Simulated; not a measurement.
**BiRh in the zincblende structure**

Level of theory: DFT, PBE, scalar-relativistic, no spin polarisation; plane waves to 420 eV with PAW datasets, Γ-centred 10×10×10 mesh, 0.05 eV Gaussian smearing. The datasets are the program's generated set soft_2.

```yaml
crystal:
  lattice:
    - [0.00000, 3.05236, 3.05236]
    - [3.05236, 0.00000, 3.05236]
    - [3.05236, 3.05236, 0.00000]
  atoms:
    - { symbol: Rh, position: [0.00000, 0.00000, 0.00000] }
    - { symbol: Bi, position: [0.25000, 0.25000, 0.25000] }
```

The start was a prototype's sites filled with these elements. The Crystallography Open Database lists the compound in space group P63/mmc, so this is a trial structure.

Question: Which orbitals carry the states at the Fermi level, and how many states are there?

Answer: Within 0.1 eV of it: Rh 4d 50 %, Bi 6p 43 % (shares among the projected shells; no valence p shell of Rh is among them). The density of states at the Fermi level is about 1.4 states/eV per cell, averaged over 0.3 eV.

Density of states (tetrahedra, averaged over 0.3 eV; states/eV per cell of 2 atoms; energy in eV from the Fermi level; projections on Löwdin-orthogonalised atomic orbitals, summed over sites):

```csv
E,total,Rh 4d,Bi 6p,Rh 5s,Bi 6s,Bi 5d
-4.30,0.0,0.0,0.0,0.0,0.0,0.0
-4.00,0.9,0.3,0.5,0.1,0.0,0.0
-3.70,4.0,1.2,2.3,0.4,0.0,0.0
-3.40,1.7,0.7,0.9,0.1,0.0,0.0
-3.10,3.6,2.1,1.3,0.1,0.0,0.0
-2.80,5.8,3.8,1.8,0.1,0.0,0.0
-2.50,2.8,1.8,0.9,0.0,0.0,0.0
-2.20,1.2,0.8,0.4,0.0,0.0,0.0
-1.90,0.5,0.4,0.0,0.0,0.0,0.0
-1.60,12.7,12.2,0.3,0.1,0.0,0.0
-1.30,0.5,0.4,0.0,0.0,0.0,0.0
-1.00,2.5,2.0,0.3,0.1,0.1,0.0
-0.70,1.3,0.9,0.2,0.1,0.1,0.0
-0.40,1.2,0.6,0.4,0.0,0.0,0.0
-0.10,1.5,0.7,0.6,0.0,0.0,0.0
0.20,1.4,0.6,0.6,0.0,0.0,0.0
0.50,1.6,0.7,0.8,0.0,0.0,0.0
0.80,1.6,0.6,0.8,0.0,0.0,0.0
1.10,1.5,0.5,0.8,0.0,0.0,0.0
1.40,1.4,0.4,0.8,0.0,0.0,0.0
1.70,1.3,0.4,0.8,0.0,0.0,0.0
2.00,1.2,0.3,0.7,0.0,0.0,0.0
2.30,1.1,0.3,0.7,0.0,0.0,0.0
2.60,0.8,0.2,0.5,0.0,0.0,0.0
2.90,0.5,0.1,0.3,0.0,0.0,0.0
3.20,0.4,0.1,0.3,0.0,0.0,0.0
3.50,0.3,0.1,0.2,0.0,0.0,0.0
3.80,0.2,0.0,0.1,0.0,0.0,0.0
4.10,0.1,0.0,0.1,0.0,0.0,0.0
4.40,0.1,0.0,0.0,0.0,0.0,0.0
4.70,0.6,0.0,0.1,0.2,0.0,0.0
5.00,1.1,0.0,0.1,0.3,0.1,0.0
```

No spin–orbit coupling, a notable omission for heavy elements.

The PBE single point behind this (2 atoms in its input) took 19 s of wall time on 2 threads of Arm Neoverse V2, with a peak memory of 0.4 GiB. Command: `dft run input.yaml --threads 2 --pin off --max-ram 2662MiB --backend cpu --events-out ev --progress --plain --runs-dir out`. The host was shared with other jobs. The program was a development build.
